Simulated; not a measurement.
A relaxation of cell and atoms of La2O3 placed in the structure of Al2S3 (space group No. 9) with a plane-wave code, at the level PBEsol. The starting cell was estimated from covalent radii.

The input:
```yaml
crystal:
  lattice:
    - [5.1144857, -2.93591981, 0.0]
    - [5.1144857, 2.93591981, 0.0]
    - [-3.33102316, 0.0, 5.44655036]
  atoms:
    - { symbol: La, position: [0.98821082, 0.1805845, 0.50364539] }
    - { symbol: La, position: [0.67441087, 0.80992482, 0.49022485] }
    - { symbol: La, position: [0.1805845, 0.98821082, 0.00364539] }
    - { symbol: La, position: [0.80992482, 0.67441087, 0.99022485] }
    - { symbol: O, position: [0.11983212, 0.29715332, 0.8860467] }
    - { symbol: O, position: [0.8004175, 0.95691557, 0.87375396] }
    - { symbol: O, position: [0.45431897, 0.63520551, 0.8713731] }
    - { symbol: O, position: [0.29715332, 0.11983212, 0.3860467] }
    - { symbol: O, position: [0.95691557, 0.8004175, 0.37375396] }
    - { symbol: O, position: [0.63520551, 0.45431897, 0.3713731] }
kpoints:
  mp_grid: { grid: [4, 4, 4] }
hamiltonian:
  xc: pbesol
scf:
  occupations: { method: fermi_dirac, width: 0.03 }
relax:
  f_tol: 0.01
  cell: {}
  max_steps: 120
```

Command: `dft run input.yaml --threads 4 --pin off --max-ram 4608MiB --backend cpu --events-out ev --progress --plain --runs-dir out`. Wall time 4.9 min on 4 threads of Arm Neoverse N1, with other jobs on the host, load about 0.8 per core; peak host memory 0.66 GiB.

The output, standing remarks left out:
```
Functional definition: PBEsol
Crystal: 10 atoms, lattice volume = 163.568 Å³
Basis set: ecut = 420 eV, 3193 PW (Γ)
Bands: 50, of which v1, the nominal top of the filled ones, is band 40 counted from 1 (39 counted from 0)
Symmetry: 2 space group operations
Space group: Cc (ITA 9)
k-points: 24 of 64 (time reversal used)
relax step 1: F+E_penalty+E_count = -28015.59741171 eV  max|allowed force component| = 2.977e0 eV/Å  Δτ_max = 0.0000 Å  P = +50.103 GPa  Ω = 163.568 Å³
relax step 2: F+E_penalty+E_count = -28020.78516648 eV  max|allowed force component| = 6.579e-1 eV/Å  Δτ_max = 0.0566 Å  P = +19.756 GPa  Ω = 185.260 Å³
relax step 3: F+E_penalty+E_count = -28022.56731243 eV  max|allowed force component| = 3.375e-1 eV/Å  Δτ_max = 0.0665 Å  P = +8.180 GPa  Ω = 204.718 Å³
relax step 4: F+E_penalty+E_count = -28023.47680300 eV  max|allowed force component| = 4.806e-1 eV/Å  Δτ_max = 0.1449 Å  P = -0.019 GPa  Ω = 226.411 Å³
relax step 5: F+E_penalty+E_count = -28023.64140708 eV  max|allowed force component| = 3.428e-1 eV/Å  Δτ_max = 0.1271 Å  P = -2.671 GPa  Ω = 237.413 Å³
relax step 6: F+E_penalty+E_count = -28023.99002868 eV  max|allowed force component| = 3.297e-1 eV/Å  Δτ_max = 0.2000 Å  P = -1.542 GPa  Ω = 233.972 Å³
relax step 7: F+E_penalty+E_count = -28024.23859817 eV  max|allowed force component| = 3.537e-1 eV/Å  Δτ_max = 0.0989 Å  P = -3.267 GPa  Ω = 231.483 Å³
[…]
relax step 24: F+E_penalty+E_count = -28029.09126662 eV  max|allowed force component| = 9.617e-3 eV/Å  Δτ_max = 0.0108 Å  P = +0.021 GPa  Ω = 183.576 Å³
relax step 25: F+E_penalty+E_count = -28029.11596590 eV  max|allowed force component| = 9.084e-3 eV/Å  Δτ_max = 0.0000 Å  P = +0.114 GPa  Ω = 183.576 Å³  (SCF on a basis re-selected at this cell)
relax step 26: F+E_penalty+E_count = -28029.11614228 eV  max|allowed force component| = 2.633e-3 eV/Å  Δτ_max = 0.0054 Å  P = +0.001 GPa  Ω = 184.050 Å³
relax step 27: F+E_penalty+E_count = -28029.11752849 eV  max|allowed force component| = 2.729e-3 eV/Å  Δτ_max = 0.0000 Å  P = +0.004 GPa  Ω = 184.050 Å³  (SCF on a basis re-selected at this cell)
relax step 28: F+E_penalty+E_count = -28029.11743088 eV  max|allowed force component| = 1.539e-3 eV/Å  Δτ_max = 0.0013 Å  P = +0.006 GPa  Ω = 184.111 Å³
relax step 29: F+E_penalty+E_count = -28029.11748703 eV  max|allowed force component| = 1.542e-3 eV/Å  Δτ_max = 0.0000 Å  P = +0.006 GPa  Ω = 184.111 Å³  (SCF on a basis re-selected at this cell)
Free energy (F): -28029.117487 eV
Fermi energy:    9.511549 eV
--- Forces (eV/Å), atoms counted from 1 ---
  atom   1  La    -0.00114    -0.00126    -0.00135
  atom   2  La      0.00131      0.00045      0.00154
  atom   3  La    -0.00114      0.00126    -0.00135
  atom   4  La      0.00131    -0.00045      0.00154
  atom   5  O       0.00056      0.00014    -0.00008
  atom   6  O     -0.00007     0.00000    -0.00008
  atom   7  O     -0.00065      0.00013    -0.00003
  atom   8  O       0.00056    -0.00014    -0.00008
  atom   9  O     -0.00007      0.00000    -0.00008
  atom  10  O     -0.00065    -0.00013    -0.00003
--- Stress (GPa, compression-positive) ---
        0.006820       0.000000       0.004076
        0.000000       0.007127       0.000000
        0.004076       0.000000       0.004401
  P = ⅓ Tr σ = 0.0061 GPa (0.061 kbar)
--- Relaxed structure (25 steps of the walk, 25 accepted, 4 SCFs on fresh bases) ---
  F+E_penalty+E_count = -28029.11748703 eV   max|allowed force component| = 1.542e-3 eV/Å
  cell:  # Å, volume = 184.1114 Å³
    - [6.006155, -2.942917, 0.497469]
    - [6.006155, 2.942917, 0.497469]
    - [-3.381993, 0.000000, 4.927943]
  atoms:
    - { symbol: La, position: [0.840545, 0.232247, 0.319717] }
    - { symbol: La, position: [0.551161, 0.942834, 0.530298] }
    - { symbol: La, position: [0.232247, 0.840545, -0.180283] }
    - { symbol: La, position: [0.942834, 0.551161, 1.030298] }
    - { symbol: O, position: [0.176503, 0.176492, 0.709827] }
    - { symbol: O, position: [0.891696, 0.891701, 0.925010] }
    - { symbol: O, position: [0.606903, 0.606893, 1.140192] }
    - { symbol: O, position: [0.176492, 0.176503, 0.209827] }
    - { symbol: O, position: [0.891701, 0.891696, 0.425010] }
    - { symbol: O, position: [0.606893, 0.606903, 0.640192] }
```

In 25 steps the volume changed by +12.6 %; between the first SCF and the last, each on a basis chosen for its cell, the energy fell by 1352 meV an atom. Final cell: the symmetry is Ibam (No. 72, orthorhombic); conventional cell a = 5.886 Å, b = 10.467 Å, c = 5.977 Å, 18.41 Å³ an atom. La has 6 O at 2.39–2.45 Å; O has 4 La at 2.39–2.45 Å; O has 4 La at 2.42 Å.

The cell comes from a prototype generator: it can be a known phase or a hypothetical one. Spin polarisation is off.
